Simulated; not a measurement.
GaP (wurtzite) at its r2SCAN geometry, run in a plane-wave code at 3 levels of theory. (Calculated; non-magnetic; the phase may be known or hypothetical.)

The PBE+SOC input:
```yaml
crystal:
  lattice:
    - [3.8421141776, 0.0, 0.0]
    - [-1.9210570888, 3.3273684821, 0.0]
    - [0.0, 0.0, 6.3369870957]
  atoms:
    - { symbol: Ga, position: [0.3333333333, 0.6666666667, 0.0005908129] }
    - { symbol: Ga, position: [0.6666666667, 0.3333333333, 0.5005908129] }
    - { symbol: P, position: [0.3333333333, 0.6666666667, 0.3744091871] }
    - { symbol: P, position: [0.6666666667, 0.3333333333, 0.8744091871] }
kpoints:
  mp_grid: { grid: [12, 12, 4] }
  band_path:
    path:
      - [0.0, 0.0, 0.0]
      - [0.5, 0.0, 0.0]
      - [0.3333333333, 0.3333333333, 0.0]
      - [0.0, 0.0, 0.5]
      - [0.5, 0.0, 0.5]
      - [0.3333333333, 0.3333333333, 0.5]
    npoints: 1
hamiltonian:
  xc: pbe
scf:
  occupations: { method: fixed }
  n_extra_bands: 10
magnetization:
  noncollinear: true
  spin_orbit: true
output:
  forces: true
  stress: true
  eigenvalues: true
  write_density: true
  write_potential: true
  elf: true
  volumetric_format: npy
```

Main results, then, where recorded, the levels near the gap in eV from the Fermi energy (columns number the bands from 0), one row a point of the path (Γ, M, K, A, L, H):
```
Crystal: 4 atoms, lattice volume = 81.013 Å³
Symmetry: 12 space group operations + 12 with time reversal
Magnetic group: BNS 186.204 (UNI 1434)
```
```
Basis set: ecut = 420 eV, 1581 PW (Γ)
k-points: 57 of 576 (time reversal used)
SCF converged after 8 iterations
Free energy (F): -9079.232388 eV
Fermi energy:    7.203612 eV
--- Forces (eV/Å), atoms counted from 1 ---
  atom   1  Ga      0.00000      0.00000      0.00260
  atom   2  Ga      0.00000      0.00000      0.00260
  atom   3  P       0.00000      0.00000    -0.00261
  atom   4  P       0.00000      0.00000    -0.00261
--- Stress (GPa, compression-positive) ---
        2.439945       0.000000       0.000000
        0.000000       2.439945       0.000000
        0.000000       0.000000       2.342395
  P = ⅓ Tr σ = 2.4074 GPa (24.074 kbar)
```
```tsv
band_30	band_31	band_32	band_33	band_34	band_35	band_36	band_37	band_38	band_39	band_40	band_41
-0.223	-0.223	-0.045	-0.045	0.000	0.000	1.344	1.344	1.806	1.806	3.553	3.553
-2.775	-2.775	-2.497	-2.497	-1.235	-1.235	1.502	1.502	2.841	2.841	3.769	3.769
-3.176	-3.145	-3.145	-3.139	-2.899	-2.899	2.190	2.190	4.908	4.953	4.953	4.957
-0.761	-0.761	-0.695	-0.695	-0.695	-0.695	2.115	2.115	2.115	2.115	4.344	4.344
-2.215	-2.215	-2.127	-2.127	-2.127	-2.127	1.662	1.662	1.662	1.662	3.008	3.008
-3.973	-3.973	-1.782	-1.782	-1.767	-1.767	2.435	2.435	2.450	2.450	4.763	4.763
```

The PBE+SOC gap is direct at Γ: 1.34 eV.

r2SCAN. Against the first input these blocks differ (the band path and keys that only write files left aside):
```yaml
hamiltonian:
  xc: r2scan
scf:
  occupations: { method: fixed }
  n_extra_bands: 5
```
(magnetization left out)

```
Basis set: ecut = 500 eV, 2033 PW (Γ)
k-points: 57 of 576 (time reversal used)
SCF converged after 6 iterations
Free energy (F): -9100.930018 eV
Fermi energy:    6.997016 eV
--- Forces (eV/Å), atoms counted from 1 ---
  atom   1  Ga      0.00000      0.00000      0.00150
  atom   2  Ga      0.00000      0.00000      0.00150
  atom   3  P       0.00000      0.00000    -0.00156
  atom   4  P       0.00000      0.00000    -0.00156
--- Stress (GPa, compression-positive) ---
        0.001747       0.000000       0.000000
        0.000000       0.001747       0.000000
        0.000000       0.000000      -0.015353
  P = ⅓ Tr σ = -0.0040 GPa (-0.040 kbar)
```
```tsv
band_15	band_16	band_17	band_18	band_19	band_20
-0.195	0.000	0.000	1.740	2.367	3.922
-2.872	-2.548	-1.266	1.784	3.257	4.073
-3.235	-3.235	-2.988	2.428	5.418	5.418
-0.734	-0.734	-0.734	2.536	2.536	4.724
-2.270	-2.200	-2.200	1.975	1.975	3.342
-4.106	-1.833	-1.833	2.812	2.812	5.126
```

With r2SCAN the gap is 1.74 eV and direct, at Γ. The mean stress is close to zero (0.00 GPa).

Q: In the first input these blocks are replaced (the band path and keys that only write files left aside):
```yaml
kpoints:
  mp_grid: { grid: [6, 6, 4] }
hamiltonian:
  xc: pbe0
scf:
  occupations: { method: fixed }
  n_extra_bands: 5
```
(magnetization left out)
What comes out?

A:
```
Basis set: ecut = 420 eV, 1581 PW (Γ)
k-points: 21 of 144 (time reversal used)
hybrid outer 1: dexx = +2.405e-2 eV, tail = 6.19e-5 eV
hybrid outer 2: dexx = +2.751e-6 eV, tail = 4.03e-8 eV, Δε = 3.22e-3 eV, ΔF = 4.95e-4 eV/Å
hybrid SCF converged: 2 outer / 12 inner (+2 warm-up)
Free energy (F): -9081.610000 eV
Fermi energy:    6.418413 eV
--- Forces (eV/Å), atoms counted from 1 ---
  atom   1  Ga      0.00000      0.00000    -0.00317
  atom   2  Ga      0.00000      0.00000    -0.00317
  atom   3  P       0.00000      0.00000      0.00314
  atom   4  P       0.00000      0.00000      0.00314
--- Stress (GPa, compression-positive) ---
        0.530728       0.000000       0.000000
        0.000000       0.530728       0.000000
        0.000000       0.000000       0.252686
  P = ⅓ Tr σ = 0.4380 GPa (4.380 kbar)
```
```tsv
band_15	band_16	band_17	band_18	band_19	band_20
-0.192	0.000	0.000	2.834	3.436	5.192
-3.042	-2.700	-1.342	2.886	4.436	5.242
-3.452	-3.452	-3.198	3.523	6.834	6.834
-0.775	-0.775	-0.775	3.674	3.674	6.010
-2.386	-2.329	-2.329	3.085	3.085	4.474
-4.391	-1.921	-1.921	3.958	3.958	6.322
```
With PBE0 the gap is 2.83 eV and direct, at Γ. With the atoms held, the mean pressure is +0.4 GPa (compression positive). (The program warns that its thresholds are loose for a hybrid's stress.)

The hybrids run on coarser meshes, which limits their stresses and small splittings of levels.

Totals of different functionals, or with and without spin-orbit coupling, can't be compared.

Only the levels marked +SOC include spin-orbit coupling.

The meshes of the hybrids are coarse, so their gaps aren't converged to the digits shown.

Time and hardware: 6 timed runs behind this (inputs of 4 atoms) took 7.3 s to 2.2 min of wall time each (median 33 s), on 2 threads (processor not recorded). For example: PBE band structure, 7.3 s; r2SCAN single point, 11 s; PBE relaxation, 33 s; r2SCAN relaxation, 39 s; PBE0 single point, 2.2 min. Launch command: `dft run input.yaml --threads 2 --pin off --max-ram 2211MiB --backend cpu --events-out ev --progress --plain --runs-dir out`. The times give a sense of scale, and aren't a controlled comparison. The program was a development build.
